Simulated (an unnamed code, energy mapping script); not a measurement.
# Spin model of MnHO2 monolayer from collinear orders, part 2 of 3

Aim: the exchange couplings of MnHO2 monolayer from the energies of a few collinear orders, and the ordering temperature that they give.

PBE with U = 2.8 eV on Mn d, ortho-atomic projectors; plane waves, U on orthogonalised atomic orbitals unless named otherwise, collinear spin, no spin–orbit coupling.

So far. Step 4 (Run 1 (parallel; cell A, 8 atoms)): The run ends ferromagnetic.

**5. Order 2: compensated +−, cell A of 8 atoms**

This order reverses 2 of the 2 neighbours at 2.89 Å, 2 of the 4 neighbours at 3.18 Å and 2 of the 4 neighbours at 5.17 Å, counted for an average magnetic atom.

input.yaml

```yaml
crystal:
  lattice:
    - [3.17684992, 5.8e-08, 0.0]
    - [-2.62564784, 5.145010082, 0.0]
    - [0.0, 0.0, 18.054585]
  atoms:
    - { symbol: Mn, position: [0.053683, 0.0134205, 0.531876], spin: 4.5 }
    - { symbol: Mn, position: [0.053683, 0.5134205, 0.531876], spin: -4.5 }
    - { symbol: O, position: [0.779624, 0.19490575, 0.472568] }
    - { symbol: O, position: [0.779624, 0.69490575, 0.472568] }
    - { symbol: O, position: [0.336483, 0.3341205, 0.584593] }
    - { symbol: O, position: [0.336483, 0.8341205, 0.584593] }
    - { symbol: H, position: [0.806098, 0.20152425, 0.415407] }
    - { symbol: H, position: [0.806098, 0.70152425, 0.415407] }
magnetization:
  spin_polarized: true
kpoints:
  mp_grid: { grid: [9, 5, 1] }
hamiltonian:
  xc: pbe
  hubbard:
    sites:
      - { species: Mn, l: d, u_eff: 2.8 }
      - { site: 0, l: d, u_eff: 2.8, starting_ns: [{ spin: up, occupation_matrix: mn1_major }, { spin: down, occupation_matrix: mn1_minor }] }
      - { site: 1, l: d, u_eff: 2.8, starting_ns: [{ spin: up, occupation_matrix: mn1_minor }, { spin: down, occupation_matrix: mn1_major }] }
    projectors: ortho-atomic
    occupation_matrices:
      mn1_major:
        matrix:
          - [0.995, -0.001, -0.001, -0.002, -0.003]
          - [-0.001, 0.926, 0.113, 0.076, -0.064]
          - [-0.001, 0.113, 0.762, -0.16, 0.111]
          - [-0.002, 0.076, -0.16, 0.885, 0.073]
          - [-0.003, -0.064, 0.111, 0.073, 0.933]
      mn1_minor:
        matrix:
          - [0.081, -0.011, -0.006, 0.006, 0.008]
          - [-0.011, 0.13, -0.04, -0.019, 0.051]
          - [-0.006, -0.04, 0.187, 0.081, -0.04]
          - [0.006, -0.019, 0.081, 0.15, -0.015]
          - [0.008, 0.051, -0.04, -0.015, 0.141]
scf:
  occupations: { method: fermi_dirac, width: 0.04 }
output:
  eigenvalues: true
  write_density: true
  write_potential: true
  elf: true
  volumetric_format: npy
```

On the command line:

```console
$ dft run input.yaml --threads 4 --pin off --max-ram 8192MiB --backend cpu --events-out ev --progress --plain --runs-dir out
```

Numbers of over 12 decimals in the logs are rounded to 6 here.

Log:

```text
[...]
Crystal: 8 atoms, lattice volume = 295.101 Å³
Basis set: ecut = 420 eV, 5785 PW (Γ)
Bands: 41, of which v1, the nominal top of the filled ones, is band 28 counted from 1 (27 counted from 0)
Symmetry: 1 space group operations
[...]
k-points: 23 of 45 (time reversal used)
[...]
Starting moments: Σ|m| = 9 μB on 2 of 8 sites
Starting magnetic order: antiferromagnet; a translation exchanges its spin sublattices: spin-degenerate at every k-point
[...]
SCF iter   1: F=—  HF=-10102.044919 eV  |F-HF|=—  |Δ(HF+E_count)|=         —  Δρ=5.00e-2 (↑5.00e-2 ↓5.00e-2)  dr2=2.89e1  dr2_m=1.09e0  M=0.000 μB ∫|m|=8.131 μB  β_m=0.30  ethr=3.10e-3  ⟨swp⟩=7.0  Hψ=4082  notcnv=0  defer=61
[...]
SCF iter  15: F=-10096.098827 eV  HF=-10096.098827 eV  |F-HF|=2.57e-8  |Δ(HF+E_count)|=   2.06e-8  Δρ=2.63e-6 (↑2.63e-6 ↓2.63e-6)  dr2=3.78e-8  dr2_m=8.93e-9  M=0.000 μB ∫|m|=8.086 μB  ethr=1.79e-10  ⟨swp⟩=14.3  Hψ=4482  notcnv=0
SCF 1 converged in 15 iterations: F = -10096.098827 eV  dr2 = 3.78e-8
[...]
SCF converged after 15 iterations
Magnetization: 0.0000 μB (28.0000 up, 28.0000 down)
Absolute magnetization: 8.1028 μB (∫|ρ↑−ρ↓|, with the PAW one-centre terms)
[...]
Per-site moments (μB) at R_I (Å): [(3.234991, 0.786090), (-3.234991, 0.786090), (0.013785, 0.426828), (-0.013785, 0.426828), (-0.053778, 0.786090), (0.053778, 0.786090), (0.00133503, 0.426828), (-0.00133503, 0.426828)]
Free energy (F): -10096.098827 eV
[...]
Internal energy: -10096.098800 eV  (E = F + TS)
E sigma→0 (E₀):  -10096.098813 eV
Entropy (-TS):   -0.000027 eV (-0.003 meV/atom)
Fermi energy:    -1.041519 eV
[...]
--- Specified on-site occupations, and those of the state reported ---
  electrons in the specified blocks: 10.3800 specified, 10.4201 found
[...]
--- Band table (eV; the first three rows and the last of 46) ---
  k-point 0 ↑: bands = [... 24 lower, -3.4181, -2.9893, -2.7984, -1.3856, -0.7565, 0.4244, 1.3891, 1.6342, ... 9 higher]
  k-point 1 ↑: bands = [... 24 lower, -3.3463, -2.8723, -2.6832, -1.3849, -0.5541, 0.2556, 1.3818, 1.7170, ... 9 higher]
  k-point 2 ↑: bands = [... 24 lower, -3.2741, -2.7515, -2.4513, -1.4443, -0.2530, 0.1954, 1.0616, 1.3970, ... 9 higher]
  k-point 22 ↓: bands = [... 24 lower, -3.8011, -2.9769, -2.5683, -1.9653, 0.2148, 1.4549, 1.6879, 1.8426, ... 9 higher]
Occupation matrices written to <dir>
```

The job ended after 13 s (4 threads of Arm Neoverse V1, shared host; peak memory 1 GiB; 51 s of CPU time).

Spin moment in the sphere by atom:

```
atom  spin moment in the sphere (μB)
 Mn1                            3.23
 Mn2                           -3.23
  O3                            0.01
  O4                           -0.01
  O5                           -0.05
  O6                            0.05
  H7                            0.00
  H8                            0.00
```

The run ends antiferromagnetic, 19.64 meV a magnetic atom below the parallel order of its cell.

Spin density in the cb plane at fractional x = 0.780, with atoms of O and H within 0.2 Å of it.

Ten even steps from '0' (-0.44 e/Å³) to '9' (0.45 e/Å³), each cell a mean:
```
44444444444444444444557985544444444444444444
44444444444444444444456775544444444444444444
44444444444444444444445555444444444444444444
44444444444444444444444554444444444444444444
44444444444444444444454444444444444444444444
44444444444444444444454444444444444444444444
44444444444444444444443224444444444444444444
44444444444444444444442013444444444444444444
44444444444444444444443224444444444444444444
44444444444444444444554444444444444444444444
44444444444444444444555444444444444444444444
44444444444444444444544554444444444444444444
44444444444444444444445555444444444444444444
44444444444444444444456775544444444444444444
```
Columns run along c (18.1 Å), rows up along b (5.8 Å). Atoms in or near the plane, at fractional coordinates: O at (0.47, 0.19), O at (0.47, 0.69), H at (0.42, 0.20), H at (0.42, 0.70).

ELF in the cb plane at fractional x = 0.780, with atoms of O and H within 0.2 Å of it. It is the smooth field of the valence electrons, not physical close to the nuclei.

Ten even steps from '0' (0.00) to '9' (0.96), each cell a mean:
```
00000000000000000000001321110000000000000000
00000000000000000112331111100000000000000000
00000000000000013666785100000000000000000000
00000000000000027998667200000000000000000000
00000000000000027998567200000000000000000000
00000000000000013666785100000000000000000000
00000000000000000112431111100000000000000000
00000000000000000000011321110000000000000000
00000000000000000112331111100000000000000000
00000000000000013666785100000000000000000000
00000000000000027998667200000000000000000000
00000000000000027998667200000000000000000000
00000000000000013676785100000000000000000000
00000000000000000112431111100000000000000000
```
Columns run along c (18.1 Å), rows up along b (5.8 Å). Atoms in or near the plane, at fractional coordinates: O at (0.47, 0.19), O at (0.47, 0.69), H at (0.42, 0.20), H at (0.42, 0.70).

**6. Order 3: parallel, cell B of 8 atoms**

A new cell needs its own zero of energy.

This run holds the same structure in another cell (a 3.177 → 6.354 Å, b 5.776 → 2.888 Å).

input.yaml

```yaml
crystal:
  lattice:
    - [6.35369984, 1.16e-07, 0.0]
    - [-1.31282392, 2.572505041, 0.0]
    - [0.0, 0.0, 18.054585]
  atoms:
    - { symbol: Mn, position: [0.0268415, 0.026841, 0.531876], spin: 4.5 }
    - { symbol: Mn, position: [0.5268415, 0.026841, 0.531876], spin: 4.5 }
    - { symbol: O, position: [0.389812, 0.3898115, 0.472568] }
    - { symbol: O, position: [0.889812, 0.3898115, 0.472568] }
    - { symbol: O, position: [0.1682415, 0.668241, 0.584593] }
    - { symbol: O, position: [0.6682415, 0.668241, 0.584593] }
    - { symbol: H, position: [0.403049, 0.4030485, 0.415407] }
    - { symbol: H, position: [0.903049, 0.4030485, 0.415407] }
magnetization:
  spin_polarized: true
kpoints:
  mp_grid: { grid: [5, 10, 1] }
hamiltonian:
  xc: pbe
  hubbard:
    sites:
      - { species: Mn, l: d, u_eff: 2.8 }
      - { site: 0, l: d, u_eff: 2.8, starting_ns: [{ spin: up, occupation_matrix: mn1_major }, { spin: down, occupation_matrix: mn1_minor }] }
      - { site: 1, l: d, u_eff: 2.8, starting_ns: [{ spin: up, occupation_matrix: mn1_major }, { spin: down, occupation_matrix: mn1_minor }] }
    projectors: ortho-atomic
    occupation_matrices:
      mn1_major:
        matrix:
          - [0.995, -0.001, -0.001, -0.002, -0.003]
          - [-0.001, 0.926, 0.113, 0.076, -0.064]
          - [-0.001, 0.113, 0.762, -0.16, 0.111]
          - [-0.002, 0.076, -0.16, 0.885, 0.073]
          - [-0.003, -0.064, 0.111, 0.073, 0.933]
      mn1_minor:
        matrix:
          - [0.081, -0.011, -0.006, 0.006, 0.008]
          - [-0.011, 0.13, -0.04, -0.019, 0.051]
          - [-0.006, -0.04, 0.187, 0.081, -0.04]
          - [0.006, -0.019, 0.081, 0.15, -0.015]
          - [0.008, 0.051, -0.04, -0.015, 0.141]
scf:
  occupations: { method: fermi_dirac, width: 0.04 }
output:
  eigenvalues: true
```

Log:

```text
[...]
k-point 1 ↑: bands = [... 24 lower, -4.4463, -4.0718, -4.0396, -3.7300, -3.1860, -2.4324, -1.8213, -0.9471, ... 9 higher]
  k-point 2 ↑: bands = [... 24 lower, -4.4736, -4.1061, -3.7681, -3.5727, -2.9913, -2.3980, -1.8524, -1.2646, ... 9 higher]
  k-point 25 ↓: bands = [... 24 lower, -0.1702, 0.9592, 1.2092, 1.4271, 1.5087, 1.8411, 1.8738, 2.0230, ... 9 higher]
Occupation matrices written to <dir>
[key lines of the parts left out:]
SCF converged after 16 iterations
Magnetization: 7.9977 μB (31.9988 up, 24.0012 down)
Free energy (F): -10096.059886 eV
Fermi energy:    -0.784177 eV
```

The job ended after 23 s (4 threads; peak memory 0.91 GiB).

The run ends ferromagnetic. For each magnetic atom its energy differs from the parallel run of the first cell by 0.13 meV, an error that one common reference would have brought in.

**7. Order 4: compensated +−, cell B of 8 atoms**

This order reverses 0 of the 2 neighbours at 2.89 Å, 4 of the 4 neighbours at 3.18 Å and 4 of the 4 neighbours at 5.17 Å, counted for an average magnetic atom.

Edit input.yaml of step 6 so:

```diff
@@ -7,3 +7,3 @@
     - { symbol: Mn, position: [0.0268415, 0.026841, 0.531876], spin: 4.5 }
-    - { symbol: Mn, position: [0.5268415, 0.026841, 0.531876], spin: 4.5 }
+    - { symbol: Mn, position: [0.5268415, 0.026841, 0.531876], spin: -4.5 }
     - { symbol: O, position: [0.389812, 0.3898115, 0.472568] }
@@ -24,3 +24,3 @@
       - { site: 0, l: d, u_eff: 2.8, starting_ns: [{ spin: up, occupation_matrix: mn1_major }, { spin: down, occupation_matrix: mn1_minor }] }
-      - { site: 1, l: d, u_eff: 2.8, starting_ns: [{ spin: up, occupation_matrix: mn1_major }, { spin: down, occupation_matrix: mn1_minor }] }
+      - { site: 1, l: d, u_eff: 2.8, starting_ns: [{ spin: up, occupation_matrix: mn1_minor }, { spin: down, occupation_matrix: mn1_major }] }
     projectors: ortho-atomic
```

Log:

```text
[...]
Crystal: 8 atoms, lattice volume = 295.101 Å³
Basis set: ecut = 420 eV, 5771 PW (Γ)
Bands: 41, of which v1, the nominal top of the filled ones, is band 28 counted from 1 (27 counted from 0)
Symmetry: 1 space group operations
k-points: 26 of 50 (time reversal used)
[...]
Starting moments: Σ|m| = 9 μB on 2 of 8 sites
[...]
k-point 1 ↑: bands = [... 24 lower, -3.5362, -3.3767, -2.4156, -1.4924, -0.5152, 0.5935, 1.3189, 1.7812, ... 9 higher]
  k-point 2 ↑: bands = [... 24 lower, -3.3630, -3.1602, -2.3256, -1.7288, -0.1493, 0.3503, 1.4848, 1.7044, ... 9 higher]
  k-point 25 ↓: bands = [... 24 lower, -3.4369, -3.1999, -2.3413, -1.7065, -0.2133, 0.6012, 1.2344, 1.4435, ... 9 higher]
Occupation matrices written to <dir>
[key lines of the parts left out:]
SCF converged after 17 iterations
Magnetization: -0.0000 μB (28.0000 up, 28.0000 down)
Free energy (F): -10096.095972 eV
Fermi energy:    -1.049197 eV
```

Wall time 22 s (4 threads); peak memory 0.94 GiB; 87 s of CPU time.

The run ends antiferromagnetic, 18.35 meV a magnetic atom below the parallel order of its cell.

**8. Order 5: parallel, cell C of 12 atoms**

A new cell needs its own zero of energy.

input.yaml

```yaml
crystal:
  lattice:
    - [3.17684992, 5.8e-08, 0.0]
    - [-3.93847176, 7.717515123, 0.0]
    - [0.0, 0.0, 18.054585]
  atoms:
    - { symbol: Mn, position: [0.053683, 0.008947, 0.531876], spin: 4.5 }
    - { symbol: Mn, position: [0.053683, 0.342280333, 0.531876], spin: 4.5 }
    - { symbol: Mn, position: [0.053683, 0.675613667, 0.531876], spin: 4.5 }
    - { symbol: O, position: [0.779624, 0.129937167, 0.472568] }
    - { symbol: O, position: [0.779624, 0.4632705, 0.472568] }
    - { symbol: O, position: [0.779624, 0.796603833, 0.472568] }
    - { symbol: O, position: [0.336483, 0.222747, 0.584593] }
    - { symbol: O, position: [0.336483, 0.556080333, 0.584593] }
    - { symbol: O, position: [0.336483, 0.889413667, 0.584593] }
    - { symbol: H, position: [0.806098, 0.1343495, 0.415407] }
    - { symbol: H, position: [0.806098, 0.467682833, 0.415407] }
    - { symbol: H, position: [0.806098, 0.801016167, 0.415407] }
magnetization:
  spin_polarized: true
kpoints:
  mp_grid: { grid: [9, 4, 1] }
hamiltonian:
  xc: pbe
  hubbard:
    sites:
      - { species: Mn, l: d, u_eff: 2.8 }
      - { site: 0, l: d, u_eff: 2.8, starting_ns: [{ spin: up, occupation_matrix: mn1_major }, { spin: down, occupation_matrix: mn1_minor }] }
      - { site: 1, l: d, u_eff: 2.8, starting_ns: [{ spin: up, occupation_matrix: mn1_major }, { spin: down, occupation_matrix: mn1_minor }] }
      - { site: 2, l: d, u_eff: 2.8, starting_ns: [{ spin: up, occupation_matrix: mn1_major }, { spin: down, occupation_matrix: mn1_minor }] }
    projectors: ortho-atomic
    occupation_matrices:
      mn1_major:
        matrix:
          - [0.995, -0.001, -0.001, -0.002, -0.003]
          - [-0.001, 0.926, 0.113, 0.076, -0.064]
          - [-0.001, 0.113, 0.762, -0.16, 0.111]
          - [-0.002, 0.076, -0.16, 0.885, 0.073]
          - [-0.003, -0.064, 0.111, 0.073, 0.933]
      mn1_minor:
        matrix:
          - [0.081, -0.011, -0.006, 0.006, 0.008]
          - [-0.011, 0.13, -0.04, -0.019, 0.051]
          - [-0.006, -0.04, 0.187, 0.081, -0.04]
          - [0.006, -0.019, 0.081, 0.15, -0.015]
          - [0.008, 0.051, -0.04, -0.015, 0.141]
scf:
  occupations: { method: fermi_dirac, width: 0.04 }
output:
  eigenvalues: true
```

Log:

```text
[...]
Crystal: 12 atoms, lattice volume = 442.651 Å³
Basis set: ecut = 420 eV, 8661 PW (Γ)
Bands: 61, of which v1, the nominal top of the filled ones, is band 42 counted from 1 (41 counted from 0)
Symmetry: 3 space group operations
[...]
k-points: 19 of 36 (time reversal used)
[...]
Starting moments: Σ|m| = 13.5 μB on 3 of 12 sites
[...]
k-point 1 ↑: bands = [... 38 lower, -4.0636, -4.0562, -3.7533, -3.5765, -3.1220, -2.5347, -2.4596, -1.4585, ... 15 higher]
  k-point 2 ↑: bands = [... 38 lower, -4.1179, -4.1179, -3.6098, -3.6098, -3.1409, -2.3733, -2.3733, -1.4503, ... 15 higher]
  k-point 18 ↓: bands = [... 38 lower, 1.2078, 1.6097, 1.6522, 1.6599, 1.8278, 1.9350, 1.9505, 2.0440, ... 15 higher]
Occupation matrices written to <dir>
[key lines of the parts left out:]
SCF converged after 16 iterations
Magnetization: 11.9965 μB (47.9983 up, 36.0017 down)
Free energy (F): -15144.090087 eV
Fermi energy:    -0.782487 eV
```

Wall time 39 s (4 threads); peak memory 1.4 GiB; 2.5 min of CPU time.

The run ends ferromagnetic. For each magnetic atom its energy differs from the parallel run of the first cell by 0.05 meV, an error that one common reference would have brought in.

**9. Run 6 (uncompensated ++−; cell C, 12 atoms)**

This order reverses 1.33 of the 2 neighbours at 2.89 Å, 1.33 of the 4 neighbours at 3.18 Å and 2.67 of the 4 neighbours at 5.17 Å, counted for an average magnetic atom.

Edit input.yaml of step 8 so:

```diff
@@ -8,3 +8,3 @@
     - { symbol: Mn, position: [0.053683, 0.342280333, 0.531876], spin: 4.5 }
-    - { symbol: Mn, position: [0.053683, 0.675613667, 0.531876], spin: 4.5 }
+    - { symbol: Mn, position: [0.053683, 0.675613667, 0.531876], spin: -4.5 }
     - { symbol: O, position: [0.779624, 0.129937167, 0.472568] }
@@ -29,3 +29,3 @@
       - { site: 1, l: d, u_eff: 2.8, starting_ns: [{ spin: up, occupation_matrix: mn1_major }, { spin: down, occupation_matrix: mn1_minor }] }
-      - { site: 2, l: d, u_eff: 2.8, starting_ns: [{ spin: up, occupation_matrix: mn1_major }, { spin: down, occupation_matrix: mn1_minor }] }
+      - { site: 2, l: d, u_eff: 2.8, starting_ns: [{ spin: up, occupation_matrix: mn1_minor }, { spin: down, occupation_matrix: mn1_major }] }
     projectors: ortho-atomic
```

Log:

```text
[...]
Crystal: 12 atoms, lattice volume = 442.651 Å³
Basis set: ecut = 420 eV, 8661 PW (Γ)
Bands: 61, of which v1, the nominal top of the filled ones, is band 42 counted from 1 (41 counted from 0)
Symmetry: 1 space group operations
[...]
k-points: 19 of 36 (time reversal used)
[...]
Starting moments: Σ|m| = 13.5 μB on 3 of 12 sites
[...]
k-point 1 ↑: bands = [... 38 lower, -3.2767, -2.9642, -2.7716, -2.4083, -1.4940, -1.1271, -0.6110, -0.1470, ... 15 higher]
  k-point 2 ↑: bands = [... 38 lower, -3.2745, -2.9802, -2.7634, -2.3247, -1.4657, -1.1224, -0.3225, -0.2558, ... 15 higher]
  k-point 18 ↓: bands = [... 38 lower, -2.5706, -1.9092, 0.1092, 1.2444, 1.4326, 1.6082, 1.7781, 1.8297, ... 15 higher]
Occupation matrices written to <dir>
[key lines of the parts left out:]
SCF converged after 16 iterations
Magnetization: 3.9995 μB (43.9998 up, 40.0002 down)
Free energy (F): -15144.126486 eV
Fermi energy:    -0.919959 eV
```

It took 39 s on 4 threads; peak memory 1.4 GiB.

The run ends ferrimagnetic, 12.39 meV a magnetic atom below the parallel order of its cell.

[end of part 2 of 3]

[Logs and program files are shortened in this print: banners, set-up blocks, solver, clock and traceback lines can be left out without a mark of their own.]

[Logs are printed without paths, hosts, clocks, repeated set-up lines and the standing remarks that a program may print on its own settings, such as how far it seeks lower states.]

[Hosts, paths, dates, database ids (printed as entryN), source tags and the programs' standing remarks are cut or masked in the printed files.]

[Where a cell is said to come from a database of computed structures, the database is the Materials Project.]
